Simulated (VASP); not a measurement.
Write the native input for VASP 6.6.1 that does the following.

```yaml
Task: relaxation of the atoms
Functional: PBE
Potentials_or_basis: VASP PAW PBE potentials, release 64 (Pb_d, Se)
Cutoff: 520 eV
k_mesh: 6 × 4 × 1
Occupations: gaussian, width 0.03 eV
Spin: no spin polarisation
Dipole_correction: yes
Further_INCAR_settings: ALGO = Fast; EDIFF = 1e-06; IBRION = 2; EDIFFG = -0.01; NSW = 90
```

The structure of PbSe lies in POSCAR:

```
PbSe
1.0
    4.3274935000      0.0000000000      0.0000000000
    0.0000000000      6.1200000000      0.0000000000
    0.0000000000      0.0000000000     22.6550000000
Pb Se
5 5
Direct
    0.0000000000      0.0000000000      0.3089825600
    0.5000000000      0.5000000000      0.4044890800
    0.0000000000      0.0000000000      0.5000000000
    0.5000000000      0.5000000000      0.5955065100
    0.0000000000      0.0000000000      0.6910174400
    0.0000000000      0.5000000000      0.3089825600
    0.5000000000      0.0000000000      0.4044890800
    0.0000000000      0.5000000000      0.5000000000
    0.5000000000      0.0000000000      0.5955065100
    0.0000000000      0.5000000000      0.6910174400
```

The cell was built by a generator and needn't be a form met in nature.

One way to write it, as run:

INCAR

```
SYSTEM = PbSe
PREC = Accurate ; ENCUT = 520
EDIFF = 1E-6 ; ISMEAR = 0
SIGMA = 0.03 ; LREAL = .False.
LASPH = .True. ; NELM = 120
ALGO = Fast ; ISIF = 2
LWAVE = .False. ; LCHARG = .False.
LDIPOL = .True. ; IDIPOL = 3
DIPOL = 0.5 0.5 0.500 ; GGA = PE
IBRION = 2 ; NSW = 90
EDIFFG = -0.01 ; KPAR = 4
```

KPOINTS

```
Automatic mesh
0
Gamma
  6 4 1
  0 0 0
```

Potentials or basis: VASP PAW PBE potentials, release 64 (Pb_d, Se).

Run with:

```bash
$ cat potpaw_PBE.64/Pb_d/POTCAR potpaw_PBE.64/Se/POTCAR > POTCAR
$ mpirun -np 4 vasp_std > vasp.out
```

It gave:

| Property | Result |
| --- | --- |
| Energy gained by relaxing | 21.8 meV/atom |
| Ionic steps | 15 |
| Largest force after relaxing | 0.008 eV/Å |
| Band gap on the k mesh | 0.08 eV, indirect (least direct gap 0.16 eV) |

Caveat: spin-orbit coupling is left out, which as a rule narrows the gap of such compounds by several tenths of an eV.

Run time: 19 min on 4 MPI ranks on Intel(R) Xeon(R) Platinum 8559C (Emerald Rapids), with other jobs on the host, peak memory 0.85 GiB a rank.
